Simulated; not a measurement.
# SnSeS: further runs on a relaxed guess

The task, for SnSeS: see whether it has a gap, which orbitals make up the states near it and how charge is shared.

Method: DFT PBE, scalar-relativistic, plane waves, PAW.

## Step 1: The starting structure

Symmetry: P4/mmm, No. 123, tetragonal system. The conventional cell has a = 4.163 Å, b = 4.163 Å, c = 4.953 Å, α = 90.00°, β = 90.00°, γ = 90.00°. Sn (site symmetry 4/mmm) has 4 Se at 2.94 Å as nearest neighbours. Around Se (site symmetry 4/mmm) lie 2 S at 2.48 Å and 4 Sn at 2.94 Å. S (site symmetry 4/mmm) has 2 Se at 2.48 Å as nearest neighbours.

Structure file:

```
Sn Se S
1.0
     4.16296    0.00000    0.00000
     0.00000    4.16296    0.00000
     0.00000    0.00000    4.95322
Sn Se S
1 1 1
Direct
  0.50000 0.50000 0.00000
  0.00000 0.00000 0.00000
  0.00000 0.00000 0.50000
```

The cell was relaxed beforehand at this level, from a generated guess; it needn't be the stable form of this composition. At a tolerance of 0.05 Å it has space group P4/mmm (No. 123); it has 28.61 Å³/atom, an uncorrected energy of +0.20 eV/atom over the elements.

## Step 2: Static run: bands, density of states and charges

Input file input.yaml:

```yaml
crystal:
  lattice:
    - [4.1629589574, 0.0, 0.0]
    - [0.0, 4.1629589574, 0.0]
    - [0.0, 0.0, 4.9532237659]
  atoms:
    - { symbol: Sn, position: [0.5, 0.5, 0.0] }
    - { symbol: Se, position: [0.0, 0.0, 0.0] }
    - { symbol: S, position: [0.0, 0.0, 0.5] }
basis:
  ecutwfc: 420
kpoints:
  mp_grid: { grid: [12, 12, 10] }
  band_path:
    path:
      - [[0.0, 0.0, 0.0], [0.0, 0.5, 0.0], [0.5, 0.5, 0.0], [0.0, 0.0, 0.0], [0.0, 0.0, 0.5], [0.0, 0.5, 0.5], [0.5, 0.5, 0.5], [0.0, 0.0, 0.5]]
      - [[0.0, 0.5, 0.0], [0.0, 0.5, 0.5]]
      - [[0.5, 0.5, 0.0], [0.5, 0.5, 0.5]]
    npoints: 14
hamiltonian:
  xc: pbe
scf:
  occupations: { method: gaussian, width: 0.1 }
  n_extra_bands: 7
output:
  forces: true
  stress: true
  eigenvalues: true
  populations: true
  dos: { projected: true, de: 0.02, nscf_kmesh: { grid: [15, 15, 12] } }
  bader: true
```

Launch:

```sh
$ dft run input.yaml --threads 1 --pin off --max-ram 2560MiB --backend cpu --events-out ev --progress --plain --runs-dir out
```

Standard output:

```text
Warning: RAYON_NUM_THREADS=1 ignored (pool sized by the plan → 1); use --threads N
scf.n_extra_bands = 7 over 18 filled bands (N_el = 36.0): the run solves 25 bands
Engine: dft, x86_64-unknown-linux-gnu
Pseudopotentials: kind: paw
Pseudopotential: Sn, paw, valence charge 14, recommended cutoff 420 eV (normal), Sn.paw
Pseudopotential: Se, paw, valence charge 16, recommended cutoff 420 eV (normal), Se.paw
Pseudopotential: S, paw, valence charge 6, recommended cutoff 420 eV (normal), S.paw
Functional definition: PBE
  parameter kappa = 0.804
  parameter beta = 0.06672455060314922
  exchange = pbe_x(kappa = kappa, mu = beta*pi^2/3)
  correlation = pbe_c(beta = beta)
Crystal: 3 atoms, lattice volume = 85.840 Å³
Basis set: ecut = 420 eV, 1681 PW (Γ), exchange–correlation on 60×60×72 points (8 copies of the dense FFT grid, shifted against one another)
Bands: 25, of which v1, the nominal top of the filled ones, is band 18 counted from 1 (17 counted from 0)
Symmetry: 16 space group operations
Space group: P4/mmm (ITA 123), of the structure as read, at distance tolerance 4.4e-5 Å
k-points: 168 of 1440
Non-local potential: Sn, projectors of the file, l = 0: 2, l = 1: 2, l = 2: 2, l = 3: 2
Non-local potential: Se, projectors of the file, l = 0: 2, l = 1: 2, l = 2: 3, l = 3: 1
Non-local potential: S, projectors of the file, l = 0: 2, l = 1: 2, l = 2: 2
PAW form: soft (Blöchl's): semilocal exchange-correlation on the pseudo side does not see the compensation charge
PAW one-centre angular grid: Sn, 590 points (default); XC on 64 Gauss nodes
PAW one-centre angular grid: Se, 590 points (default); XC on 64 Gauss nodes
PAW one-centre angular grid: S, 110 points (default); XC on 64 Gauss nodes
Initial density: superposition of atomic densities (neutral atoms: chi_scale 0, normalization atom), corrected by the library's trained network
Initial wavefunctions: pseudopotential atomic-orbital guess
Functional: x = pbe(κ = 0.804, μ = 0.2195149727645171), c = pbe(β = 0.06672455060314922)
SCF iter   1: F=—  HF=-12394.743080 eV  |F-HF|=—  |Δ(HF+E_count)|=         —  Δρ=3.20e-3  dr2=1.47e-2  ethr=1.77e-3  ⟨swp⟩=6.8  Hψ=20800  notcnv=0  defer=27
preconditioner: auto → LDOS  [metal: Δε(μ)=0.008 eV  Ē_g=10.239 eV  σ=0.100 eV  W_gap=0.04  n_scr=18 (ndim 8)  ℏωp=16.0 eV  f_vac=0.031  D(μ)=1.10/eV (n_scr^D=6)  β→1.0]
SCF iter   2: F=—  HF=-12394.739522 eV  |F-HF|=—  |Δ(HF+E_count)|=   3.56e-3  Δρ=1.10e-3  dr2=1.35e-3  ethr=4.08e-5  ⟨swp⟩=2.6  Hψ=7536  notcnv=0  defer=43
SCF iter   3: F=—  HF=-12394.739108 eV  |F-HF|=—  |Δ(HF+E_count)|=   4.14e-4  Δρ=3.39e-4  dr2=1.29e-4  ethr=3.74e-6  ⟨swp⟩=2.0  Hψ=6911  notcnv=0  defer=43
SCF iter   4: F=—  HF=-12394.739039 eV  |F-HF|=—  |Δ(HF+E_count)|=   6.82e-5  Δρ=9.55e-5  dr2=1.26e-5  ethr=3.58e-7  ⟨swp⟩=2.0  Hψ=6827  notcnv=0  defer=43
SCF iter   5: F=—  HF=-12394.739161 eV  |F-HF|=—  |Δ(HF+E_count)|=   1.22e-4  Δρ=2.89e-5  dr2=1.12e-6  ethr=3.49e-8  ⟨swp⟩=2.0  Hψ=6866  notcnv=0  defer=43
SCF iter   6: F=-12394.739161 eV  HF=-12394.739161 eV  |F-HF|=3.90e-8  |Δ(HF+E_count)|=   3.36e-7  Δρ=7.00e-6  dr2=5.47e-8  ethr=2.78e-10  ⟨swp⟩=7.9  Hψ=21097  notcnv=0
SCF 1 converged in 6 iterations: F = -12394.739161 eV  dr2 = 5.47e-8
NSCF: frozen V_eff on 129 k-points
NSCF: frozen V_eff on 252 k-points
SCF converged after 6 iterations
Free energy (F): -12394.739161 eV
Harris-Foulkes:  -12394.739161 eV  (|F-HF|=3.90e-8)
Internal energy: -12394.733692 eV  (E = F + TS)
E sigma→0 (E₀):  -12394.736427 eV
Entropy (-TS):   -0.005468 eV (-1.823 meV/atom)
Fermi energy:    6.435458 eV
--- Per-component energies (eV) ---
  E_band       = -561.908903
  E_kinetic    = 406.264863
  E_local      = -4223.097287  (includes V_loc(G=0)·N_el)
  E_nonlocal   = -598.703308
  E_hartree    = 2134.487944
  E_xc         = -582.857502
  E_vxc        = -279.689217  (∫ρ·V_xc dr)
  E_paw        = -6644.245510  (= ΣΔE_a)
  E_vpaw       = -135.663169  (= ΣTr[D̂ρ^β])
  E_aug_tail   = -0.000583  (compensation charges beyond the density's cutoff)
  E_ewald      = -2886.582310
  E_smearing   = -0.005468  (= −TS)
  E_closure    = 0.000000  (closes the sum)
  Σ components = -12394.739161   (vs F -12394.739161, Δ=0.00e0)
--- Forces (eV/Å), atoms counted from 1 ---
  atom   1  Sn     0.00000000     0.00000000     0.00000000
  atom   2  Se    -0.00000000    -0.00000000     0.00000000
  atom   3  S     -0.00000000    -0.00000000     0.00000000
  max |Σ_I F_I| component: 6.25e-29 eV/Å
--- Stress (GPa, compression-positive) ---
       -0.019927       0.000000       0.000000
        0.000000      -0.019927       0.000000
        0.000000       0.000000      -0.035084
  P = ⅓ Tr σ = -0.0250 GPa (-0.250 kbar)
--- Band table (eV; the first three rows and the last of 168) ---
  k-point 0: bands = ["-41.9107", "-41.8709", "-41.8709", "-41.7653", "-41.7630", "-15.6815", "-15.6398", "-15.6398", "-15.5946", "-15.5867", "-8.2958", "-3.8737", "0.1971", "0.5449", "2.6508", "2.6508", "6.4769", "6.4769", "8.0277", "10.1142", "11.3016", "11.3016", "11.9651", "12.2842", "13.5914"]
  k-point 1: bands = ["-41.9107", "-41.8709", "-41.8709", "-41.7653", "-41.7630", "-15.6813", "-15.6398", "-15.6398", "-15.5946", "-15.5867", "-8.2522", "-4.0976", "0.3946", "0.7026", "2.6837", "2.6837", "6.3701", "6.3701", "7.8175", "10.1533", "11.3126", "11.3126", "11.6836", "12.3499", "13.8069"]
  k-point 2: bands = ["-41.9107", "-41.8709", "-41.8709", "-41.7653", "-41.7630", "-15.6810", "-15.6399", "-15.6399", "-15.5946", "-15.5867", "-8.1265", "-4.6068", "0.5089", "1.4889", "2.7761", "2.7761", "6.0974", "6.0974", "7.3585", "10.2642", "10.4035", "11.3437", "11.3437", "13.2207", "14.3985"]
  k-point 167: bands = ["-41.9106", "-41.8710", "-41.8710", "-41.7654", "-41.7627", "-15.6629", "-15.6441", "-15.6441", "-15.6183", "-15.5685", "-6.9388", "-5.5410", "0.0891", "1.3321", "1.3321", "4.3561", "4.3561", "5.7630", "5.8303", "6.7459", "12.3794", "12.3794", "14.2723", "14.2723", "16.6416"]
--- Löwdin populations: 3 sites ---
  site symbol       q [e]
     0     Sn     13.4431
     1     Se     15.9614
     2      S      6.4543
  spilling = 0.003922 (of n_electrons = 36.000000)
--- Bader charges: 3 sites ---
  site symbol  charge [e]  shift [e]
     0     Sn      0.9810     0.0000
     1     Se     -0.3995     0.0005
     2      S     -0.5816     0.0005
  estimated error of the sums over rays = 2.7e-4 e
```

Wall time 34 s (1 thread of Intel Xeon 6975P-C (Granite Rapids), shared host); peak memory 0.66 GiB.

By site:

| atom | Löwdin electrons | Bader charge (e) | Bader volume (Å³) |
| --- | --- | --- | --- |
| Sn1 | 13.44 | +0.98 | 28.4 |
| Se2 | 15.96 | -0.40 | 24.6 |
| S3 | 6.45 | -0.58 | 32.8 |

From bands.tsv, the levels nearest the Fermi level at the path's corners, in eV from the Fermi level:

| point | band 15 | band 16 | band 17 | band 18 | band 19 | band 20 | band 21 | band 22 |
| --- | --- | --- | --- | --- | --- | --- | --- | --- |
| Γ | -3.79 | -3.79 | 0.04 | 0.04 | 1.59 | 3.68 | 4.87 | 4.87 |
| X | -2.90 | -1.60 | 0.03 | 0.28 | 0.36 | 0.63 | 1.27 | 5.73 |
| M | -5.48 | -5.48 | -0.81 | -0.81 | 1.71 | 4.77 | 4.77 | 5.73 |
| Γ | -3.79 | -3.79 | 0.04 | 0.04 | 1.59 | 3.68 | 4.87 | 4.87 |
| Z | -3.35 | -1.37 | -1.05 | -1.05 | -0.85 | 0.55 | 4.21 | 5.00 |
| R | -2.30 | -0.91 | -0.89 | -0.73 | -0.13 | 0.68 | 1.44 | 1.95 |
| A | -5.10 | -2.08 | -2.08 | -0.67 | -0.60 | 0.31 | 5.94 | 5.94 |
| Z | -3.35 | -1.37 | -1.05 | -1.05 | -0.85 | 0.55 | 4.21 | 5.00 |
| X | -2.90 | -1.60 | 0.03 | 0.28 | 0.36 | 0.63 | 1.27 | 5.73 |
| R | -2.30 | -0.91 | -0.89 | -0.73 | -0.13 | 0.68 | 1.44 | 1.95 |
| M | -5.48 | -5.48 | -0.81 | -0.81 | 1.71 | 4.77 | 4.77 | 5.73 |
| A | -5.10 | -2.08 | -2.08 | -0.67 | -0.60 | 0.31 | 5.94 | 5.94 |

Counts of states by energy window (eV from the Fermi level), total and by projection:

```csv
from,to,total,Sn 5s,Sn 5p,Se 4p,S 3p
-8,-7,1.42,0.94,0.03,0.38,0.03
-7,-6,0.54,0.35,0.01,0.11,0.04
-6,-5,0.87,0.02,0.08,0.43,0.31
-5,-4,1.26,0.04,0.26,0.66,0.23
-4,-3,1.59,0.08,0.26,0.89,0.28
-3,-2,1.81,0.16,0.30,0.49,0.77
-2,-1,2.13,0.14,0.21,0.44,1.26
-1,0,2.34,0.07,0.17,0.49,1.52
0,1,0.95,0.01,0.42,0.15,0.29
1,2,2.71,0.02,1.90,0.22,0.41
2,3,1.03,0.02,0.54,0.26,0.12
3,4,1.17,0.02,0.54,0.32,0.12
4,5,1.33,0.01,0.56,0.40,0.16
5,6,1.54,0.00,0.31,0.37,0.23
```

A further 24 or so states lie below the table's range.

## Step 3: Changing settings: ecutwfc 450 eV, xc lda, n_extra_bands 1

Input file input.yaml:

```yaml
crystal:
  lattice:
    - [4.1629589574, 0.0, 0.0]
    - [0.0, 4.1629589574, 0.0]
    - [0.0, 0.0, 4.9532237659]
  atoms:
    - { symbol: Sn, position: [0.5, 0.5, 0.0] }
    - { symbol: Se, position: [0.0, 0.0, 0.0] }
    - { symbol: S, position: [0.0, 0.0, 0.5] }
basis:
  ecutwfc: "450 eV"
kpoints:
  mp_grid: { grid: [12, 12, 10] }
hamiltonian:
  xc: lda
scf:
  occupations: { method: gaussian, width: 0.1 }
  n_extra_bands: 1
output:
  forces: true
  eigenvalues: true
  stress: true
```

Launch:

```sh
$ dft run input.yaml --threads 1 --pin off --max-ram 2560MiB --backend cpu --events-out ev --progress --plain --runs-dir out
```

Standard output (excerpt; [...] marks lines left out):

```text
Warning: RAYON_NUM_THREADS=1 ignored (pool sized by the plan → 1); use --threads N
scf.n_extra_bands = 1 over 18 filled bands (N_el = 36.0): the run solves 19 bands
[...]
[... 4 set-up lines as earlier in the session ...]
Functional definition: SPW92
[...]
Crystal: 3 atoms, lattice volume = 85.840 Å³
Basis set: ecut = 450 eV, 1881 PW (Γ)
Bands: 19, of which v1, the nominal top of the filled ones, is band 18 counted from 1 (17 counted from 0)
[... 2 set-up lines as earlier in the session ...]
k-points: 168 of 1440
[...]
SCF iter   6: F=-12131.583732 eV  HF=-12131.583732 eV  |F-HF|=3.81e-8  |Δ(HF+E_count)|=   5.50e-9  Δρ=6.11e-6  dr2=3.96e-8  ethr=2.78e-10  ⟨swp⟩=6.0  Hψ=14278  notcnv=0
[...]
SCF converged after 6 iterations
Free energy (F): -12131.583732 eV
[...]
E sigma→0 (E₀):  -12131.580897 eV
Entropy (-TS):   -0.005669 eV (-1.890 meV/atom)
Fermi energy:    6.152488 eV
[...]
--- Forces (eV/Å), atoms counted from 1 ---
  atom   1  Sn     0.00000000    -0.00000000     0.00000000
  atom   2  Se    -0.00000000     0.00000000     0.00000000
  atom   3  S      0.00000000    -0.00000000     0.00000000
[...]
--- Stress (GPa, compression-positive) ---
       -3.557297       0.000000       0.000000
        0.000000      -3.557297       0.000000
        0.000000       0.000000      -3.727048
  P = ⅓ Tr σ = -3.6139 GPa (-36.139 kbar)
--- Band table (eV; the first three rows and the last of 168) ---
  k-point 0: bands = ["-42.3638", "-42.3249", "-42.3249", "-42.2257", "-42.2230", "-15.8330", "-15.7924", "-15.7924", "-15.7577", "-15.7544", "-8.6212", "-4.1480", "-0.1261", "0.0949", "2.3566", "2.3566", "6.2052", "6.2052", "7.6245"]
[...]
```

It took 9.3 s on 1 thread of Intel Xeon 6975P-C (Granite Rapids), shared host; peak memory 0.54 GiB.

| run | ending | energy change | pressure (GPa) | gap (eV) | force (eV/Å) | cycles | time |
| --- | --- | --- | --- | --- | --- | --- | --- |
| step 2 | converged | - | 0.0 | 0.00 | 0.00 | 6 | 34 s |
| variant | converged | not comparable | -3.6 | 0.00 | 0.00 | 6 | 9.3 s |

After a change of functional the difference of the totals has no physical meaning; the pressure goes from 0.0 to -3.6 GPa. The cutoff changed too.

## Step 4: Results

| quantity | value |
| --- | --- |
| gap | none (metal) |
| states at the Fermi level | 1.42 per eV per cell |
| Bader charges | Sn +0.98, Se -0.40, S -0.58 e |

It comes out metallic. Of the projected weight within 0.25 eV of the Fermi level, the largest part is S 3p (68 %) and Se 4p (22 %). Charge transfer between the atoms is moderate (Bader charges up to 1.0 e).
